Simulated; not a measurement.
Level of theory: DFT PBE, scalar-relativistic, plane waves, PAW. Settings: cutoff 420 eV, Γ-centred meshes spaced at most about 0.3 Å⁻¹, and about 0.25 Å⁻¹ or finer for metals (2π included), Gaussian smearing. No spin polarisation.

Temperature and zero-point effects are left out.

Two relaxed structures of HfNb₂O₂:

A.

```
Hf Nb O
1.0
    -1.68404    1.68404    6.73434
     1.68404   -1.68404    6.73434
     1.68404    1.68404   -6.73434
Hf Nb O
1 2 2
Direct
  0.00000 0.00000 0.00000
  0.65565 0.65565 0.00000
  0.34435 0.34435 0.00000
  0.75000 0.25000 0.50000
  0.25000 0.75000 0.50000
```

B.

```
Hf Nb O
1.0
    -2.11644    2.11644    4.61307
     2.11644   -2.11644    4.61307
     2.11644    2.11644   -4.61307
Hf Nb O
1 2 2
Direct
  0.00000 0.00000 0.00000
  0.75000 0.25000 0.50000
  0.25000 0.75000 0.50000
  0.23693 0.23693 0.00000
  0.76307 0.76307 0.00000
```

Task: Which is lower in energy, and by how much?

Result: A is lower, by 30 meV/atom. A has space group I4/mmm (No. 139), 15.3 Å³/atom and no gap on its mesh; B has space group I4/mmm (No. 139), 16.5 Å³/atom and no gap. Counting O atoms around Hf and Nb (those within 1.25 times the shortest such distance or 1.15 times the sum of covalent radii; the shortest distance is added where it is long for a bond), A has Hf 8 from 3.8 Å, Nb 4 and B has Hf 2, Nb 4. The denser one is the lower, and pressure would at first widen the difference. Both come from invented guesses. The lowest form computed isn't among them: it has space group P-3m1 (No. 164), 13.4 Å³/atom and lies 0.34 eV/atom below the best shown.

These runs have no spin–orbit coupling, which can matter for Hf. A magnetic state wasn't ruled out in cells without spin, among them I4/mmm at 15.3 Å³/atom, I4/mmm at 16.5 Å³/atom. Cells relaxed within their symmetry can be saddle points. Some types were kept out of the candidates beforehand, so the set may lack a known form.
